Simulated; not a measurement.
# WN2: the cost of one run

Method: DFT PBEsol+D3(BJ), scalar-relativistic, plane waves, PAW.

## Step 1: The starting structure

The structure is trigonal, space group R-3m (No. 166). Conventional cell: a = 2.983 Å, b = 2.983 Å, c = 13.801 Å, α = 90.00°, β = 90.00°, γ = 120.00°. W (site symmetry -3m) is surrounded by 6 N at 2.01 Å. N (site symmetry 3m) has 3 W at 2.01 Å as nearest neighbours.

Coordinates:

```xyz
3
Lattice="1.4914 0.8610 4.6002 -1.4914 0.8610 4.6002 0.0000 -1.7221 4.6002" Properties=species:S:1:pos:R:3 pbc="T T T"
W     0.0000    0.0000    0.0000
N     0.0000    0.0000    3.5631
N     0.0000    0.0000   10.2376
```

It is the result of an earlier relaxation at this level (volume 11.81 Å³/atom; gap on the mesh: none (metal)).

## Step 3: Plan of the scan

The energy is mapped over volume and the cell's shape.

The axes are (1) volume per atom: 5 values from 10.40 to 13.23 Å³; (2) c/a of the conventional cell: 5 values from 3.857 to 5.550.

Nothing else is relaxed (fractional coordinates fixed). Energies count from the relaxed crystal. Points are written as (first, second).

(The set-up runs are not shown.)

## Step 4: Grid point (11.81 Å³, 5.550)

input.yaml

```yaml
crystal:
  lattice:
    - [1.4035771506, 0.8103556457, 5.1936097445]
    - [-1.4035771506, 0.8103556457, 5.1936097445]
    - [0.0, -1.6207112915, 5.1936097445]
  atoms:
    - { symbol: W, position: [0.0, 0.0, 0.0] }
    - { symbol: "N", position: [0.2581856177, 0.2581856177, 0.2581856177] }
    - { symbol: "N", position: [0.7418143823, 0.7418143823, 0.7418143823] }
basis:
  ecutwfc: 520.0
kpoints:
  mp_grid: { grid: [18, 18, 18] }
hamiltonian:
  xc: pbesol
  dispersion: d3bj
scf:
  occupations: { method: gaussian, width: 0.15 }
output:
  forces: true
  stress: true
  eigenvalues: true
```

On the command line:

```sh
$ dft run input.yaml --threads 1 --pin off --max-ram 2048MiB --backend cpu --events-out ev --progress --plain --runs-dir out
```

**Question.** How long does this run take on 1 thread of Intel Xeon 6975P-C (Granite Rapids), shared host, and how much memory does it need?

About 10 s, with a peak of 0.68 GiB.
